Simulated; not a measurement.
Wurtzite AlAs at its r2SCAN geometry, run in a plane-wave code at 2 levels of theory. Note: simulated data, non-magnetic, for a generated structure that need not be the stable one.

The PBE+SOC input:
```yaml
crystal:
  lattice:
    - [4.0069800228, 0.0, 0.0]
    - [-2.0034900114, 3.4701464922, 0.0]
    - [0.0, 0.0, 6.5841379874]
  atoms:
    - { symbol: Al, position: [0.3333333333, 0.6666666667, 0.000255217] }
    - { symbol: Al, position: [0.6666666667, 0.3333333333, 0.500255217] }
    - { symbol: As, position: [0.3333333333, 0.6666666667, 0.374744783] }
    - { symbol: As, position: [0.6666666667, 0.3333333333, 0.874744783] }
kpoints:
  mp_grid: { grid: [12, 12, 4] }
  band_path:
    path:
      - [0.0, 0.0, 0.0]
      - [0.5, 0.0, 0.0]
      - [0.3333333333, 0.3333333333, 0.0]
      - [0.0, 0.0, 0.5]
      - [0.5, 0.0, 0.5]
      - [0.3333333333, 0.3333333333, 0.5]
      - [0.5, 0.0, 0.35]
    npoints: 1
hamiltonian:
  xc: pbe
scf:
  occupations: { method: fixed }
  n_extra_bands: 10
magnetization:
  noncollinear: true
  spin_orbit: true
output:
  forces: true
  stress: true
  eigenvalues: true
```

Main results, then, where recorded, the levels near the gap in eV from the Fermi energy (columns number the bands from 0), one row a point of the path (Γ, M, K, A, L, H, L–M (0.30)):
```
Crystal: 4 atoms, lattice volume = 91.551 Å³
Symmetry: 12 space group operations + 12 with time reversal
Magnetic group: BNS 186.204 (UNI 1434)
```
```
Basis set: ecut = 420 eV, 1787 PW (Γ)
k-points: 57 of 576 (time reversal used)
SCF converged after 8 iterations
Free energy (F): -10789.452726 eV
Fermi energy:    6.465315 eV
--- Forces (eV/Å), atoms counted from 1 ---
  atom   1  Al      0.00000      0.00000    -0.00038
  atom   2  Al      0.00000      0.00000    -0.00038
  atom   3  As      0.00000      0.00000      0.00036
  atom   4  As      0.00000      0.00000      0.00036
--- Stress (GPa, compression-positive) ---
        1.831956       0.000000       0.000000
        0.000000       1.831956       0.000000
        0.000000       0.000000       1.889190
  P = ⅓ Tr σ = 1.8510 GPa (18.510 kbar)
```
```tsv
band_28	band_29	band_30	band_31	band_32	band_33	band_34	band_35	band_36	band_37	band_38	band_39	band_40	band_41
-0.984	-0.984	-0.360	-0.360	-0.075	-0.075	0.000	0.000	1.677	1.677	1.895	1.895	3.876	3.876
-3.636	-3.636	-2.332	-2.332	-2.155	-2.155	-1.004	-1.004	1.654	1.654	2.933	2.933	3.697	3.697
-4.143	-4.143	-2.781	-2.732	-2.732	-2.680	-2.531	-2.531	2.100	2.100	5.588	5.753	5.753	5.795
-0.729	-0.729	-0.729	-0.729	-0.548	-0.548	-0.548	-0.548	2.444	2.444	2.444	2.444	4.449	4.449
-1.888	-1.888	-1.888	-1.888	-1.737	-1.737	-1.737	-1.737	1.846	1.846	1.846	1.846	3.028	3.028
-3.562	-3.562	-3.462	-3.462	-1.428	-1.428	-1.390	-1.390	2.601	2.601	2.610	2.610	4.479	4.479
-2.533	-2.533	-2.046	-2.046	-1.581	-1.581	-1.429	-1.429	1.621	1.621	1.971	1.971	3.433	3.433
```

PBE+SOC gives an indirect gap of 1.62 eV, from Γ to L–M (0.30 of the way from L); the least direct gap is 1.68 eV at Γ.

Q: Another run on the same cell gave
```
Basis set: ecut = 420 eV, 1787 PW (Γ)
k-points: 21 of 144 (time reversal used)
hybrid outer 1: dexx = +9.789e-3 eV, tail = 9.09e-5 eV
hybrid outer 2: dexx = +5.979e-7 eV, tail = 2.14e-8 eV, Δε = 3.05e-3 eV, ΔF = 2.59e-4 eV/Å
hybrid SCF converged: 2 outer / 12 inner (+2 warm-up)
Free energy (F): -10792.632677 eV
Fermi energy:    5.939989 eV
--- Forces (eV/Å), atoms counted from 1 ---
  atom   1  Al      0.00000      0.00000    -0.00807
  atom   2  Al      0.00000      0.00000    -0.00807
  atom   3  As      0.00000      0.00000      0.00807
  atom   4  As      0.00000      0.00000      0.00807
--- Stress (GPa, compression-positive) ---
        0.192725       0.000000       0.000000
        0.000000       0.192725       0.000000
        0.000000       0.000000       0.131710
  P = ⅓ Tr σ = 0.1724 GPa (1.724 kbar)
```
```tsv
band_14	band_15	band_16	band_17	band_18	band_19	band_20
-1.068	-0.138	0.000	0.000	2.525	2.880	4.802
-3.864	-2.452	-2.200	-0.999	2.406	3.811	4.549
-4.415	-2.854	-2.854	-2.679	2.834	6.855	6.855
-0.591	-0.591	-0.591	-0.591	3.352	3.352	5.413
-1.889	-1.889	-1.843	-1.843	2.633	2.633	3.856
-3.718	-3.718	-1.434	-1.434	3.461	3.461	5.388
-2.627	-2.139	-1.570	-1.502	2.406	2.751	4.295
```
Which level of theory and mesh gave it?

A: It is HSE06, judged by the exchange loop and the size of the gap (a near hybrid could fit too), on 6×6×4; the blocks that differ from the first input, but for the band path:
```yaml
kpoints:
  mp_grid: { grid: [6, 6, 4] }
hamiltonian:
  xc: hse06
scf:
  occupations: { method: fixed }
  n_extra_bands: 5
```
(magnetization left out)
The HSE06 gap is indirect, 2.41 eV (Γ to L–M (0.30 of the way from L)), below the direct gap of 2.52 eV at Γ. The mean stress, +0.2 GPa, is small, and the program warns that its thresholds are loose for a hybrid's stress.

Small level splittings and stresses of the hybrids carry the error of their coarser meshes.

Totals of different functionals, or with and without spin-orbit coupling, can't be compared.

Only the levels marked +SOC include spin-orbit coupling.

The meshes of the hybrids are coarse, so their gaps aren't converged to the digits shown.

Run times: 5 timed runs behind this (inputs of 4 atoms) took 9 s to 3.7 min of wall time each (median 31 s), on 2 threads (processor not recorded). For example: PBE band structure, 9 s; r2SCAN relaxation, 16 s; PBE relaxation, 42 s; HSE06 single point, 3.7 min. This isn't a like-for-like benchmark. The program was a development build.
